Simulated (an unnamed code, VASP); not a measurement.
## CuO in VASP and in the unnamed code

File INCAR:

```
SYSTEM = CuO
ALGO = Normal
EDIFF = 1E-6
ENCUT = 520
GGA = PE
ISIF = 2
ISMEAR = -1
LASPH = .TRUE.
LCHARG = .FALSE.
LREAL = .FALSE.
LWAVE = .FALSE.
NBANDS = 25
NELM = 80
PREC = Accurate
SIGMA = 0.05
```

KPOINTS

```
k-points
0
G
  8 8 6
  0 0 0
```

File POSCAR:

```
CuO
1.0
    3.4220509700      0.0000000000      0.0000000000
    0.0000000000      3.4220509700      0.0000000000
    0.0000000000      0.0000000000      4.2604614800
Cu O
2 2
Direct
    0.0000000000      0.5000000000      0.0000000000
    0.5000000000      0.0000000000      0.5000000000
    0.0000000000      0.0000000000      0.2500000000
    0.0000000000      0.0000000000      0.7500000000
```

File input.yaml:

```yaml
crystal:
  lattice:
    - [3.42205097, 0.0, 0.0]
    - [0.0, 3.42205097, 0.0]
    - [0.0, 0.0, 4.26046148]
  atoms:
    - { symbol: Cu, position: [0.0, 0.5, 0.0] }
    - { symbol: Cu, position: [0.5, 0.0, 0.5] }
    - { symbol: O, position: [0.0, 0.0, 0.25] }
    - { symbol: O, position: [0.0, 0.0, 0.75] }
hamiltonian:
  xc: pbe
  pseudopotentials: { kind: paw }
kpoints:
  mp_grid: { grid: [8, 8, 6] }
scf:
  occupations: { method: fermi_dirac, width: 0.05 }
output:
  forces: true
  stress: true
  eigenvalues: true
```

Measurements of this composition are mostly on another form, of space group No. 15.

Alike in both runs: task single point; functional PBE; k mesh 8 × 8 × 6; occupations fermi-dirac, width 0.05 eV; no spin polarisation.

|  | VASP | unnamed code |
| --- | --- | --- |
| version | VASP 6.6.1 | unnamed code |
| potentials or method | VASP PAW PBE potentials, release 64 (Cu, O) | unnamed-code PAW |
| plane-wave cutoff (eV) | 520 | 420 |
| valence electrons in the cell | 34 | 50 |

The unnamed code gave:

| Quantity | Value |
| --- | --- |
| gap on the k mesh at the Fermi level (eV) | none |
| pressure (GPa) | -2.8 |
| largest component of the traceless stress (GPa) | 24.15 |

Task: What did VASP give for the same quantities?

Result: gap on the k mesh at the Fermi level (eV): none; pressure (GPa): -2.2; largest component of the traceless stress (GPa): 23.65.

A gap of «none» marks a metal or a gap that the smearing closes. The two sets of potentials don't hold the same shells in valence.

Caveats: the run has no spin polarisation; semilocal functionals often make such compounds metallic where correlation or magnetic order opens a gap, which also shifts bond lengths; the pressure holds a Pulay correction of +0.6 GPa for the finite cutoff (unnamed code).

Time and hardware:

|  | VASP | unnamed code |
| --- | --- | --- |
| wall time | not given | 4.2 s |
| run on | 1 core | 2 threads |
| processor | Intel Xeon Platinum 8488C (Sapphire Rapids) | AMD EPYC (Zen 3) |
| launch command | `mpirun -np 1 vasp_std > vasp.out` | `dft run input.yaml --threads 2 --pin off --max-ram 5632MiB --backend cpu --events-out ev --progress --plain --runs-dir out` |

Each run was timed once on a shared host, so it is rough. A run may also have computed things that aren't shown. The unnamed code was a development build.
